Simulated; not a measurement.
**Tl, omega (AlB2-type): geometry optimisation**

The calculation used DFT, RPBE, plane waves (420 eV) with PAW, scalar-relativistic. (PAW data from PBE, frozen cores regenerated.)

k-point mesh 7×7×10, Fermi-Dirac smearing 0.1 eV, no spin polarisation. Cell and atoms relax.

Starting structure:

```
Tl
1.0
     5.41113    0.00000    0.00000
    -2.70557    4.68618    0.00000
     0.00000    0.00000    3.31703
Tl
3
Direct
  0.00000 0.00000 0.00000
  0.33333 0.66667 0.50000
  0.66667 0.33333 0.50000
```

Q: The pressure at the start is 6.3 GPa. By how much does the volume change?

A: From 28.04 to 34.14 Å³ per atom, 21.8 %. The final cell has a = 5.775 Å, c = 3.547 Å (c/a = 0.614).

Q: How much energy does the relaxation gain?

A: 96.5 meV per atom.

Timing: the RPBE relaxation behind this (3 atoms in its input) took 15 s of wall time on 2 threads of Intel Xeon Platinum 8259CL (Skylake/Cascade Lake). The host was shared, so the time is rough. The program was a development build.
